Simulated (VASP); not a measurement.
The system is IrSe2.

```
Ir Se
1.0
     0.00000    3.12178    3.12178
     3.12178    0.00000    3.12178
     3.12178    3.12178    0.00000
Ir Se
1 2
Direct
  0.00000 0.00000 0.00000
  0.25000 0.25000 0.25000
  0.75000 0.75000 0.75000
```

The cell comes from a database or a generator and needn't be the stable form of this composition.

Base run:

| Property | Result |
| --- | --- |
| Program | VASP 6.6.1 |
| Functional | r2SCAN |
| Potentials or basis | VASP PAW PBE potentials, release 64 (Ir, Se) |
| Cutoff | 520 eV |
| k mesh | 5 × 5 × 5 |
| Occupations | gaussian, width 0.05 eV |
| Spin | collinear spin, ferromagnetic start |
| Starting moments | [0.6, 0.0, 0.0] μB |
| Hubbard terms | Ir d U = 4 eV |

Its results: band gap on the k mesh none (metal or under the smearing width); pressure -7.4 GPa; net moment 0.49 μB per cell; site moments Ir +0.55; Se -0.02 μB.

Problem. The run is repeated on the same cell with these changes: hubbard terms from Ir d U = 4 eV to Ir d U = 7 eV; further incar settings from ALGO = Normal; EDIFF = 1e-06 to ALGO = Normal; EDIFF = 1e-07; NBANDS = 22. What comes out?

Solution. Band gap on the k mesh none (metal or under the smearing width); pressure 1.2 GPa; net moment 1.19 μB per cell; site moments Ir +2.39; Se -0.28 μB.

Caveats: the PAW data sets were made with another functional, which shifts forces and pressure a little.

Not every run made on this cell is shown here.

Of two timed runs behind this (r2SCAN+U single point; inputs of 3 atoms), the shorter took 4.1 min of wall time and the longer 24 min, on one MPI rank of AMD EPYC 7571. Launch command: `mpirun -np 1 vasp_std > vasp.out`. The hosts were shared with other jobs, which can slow a run.
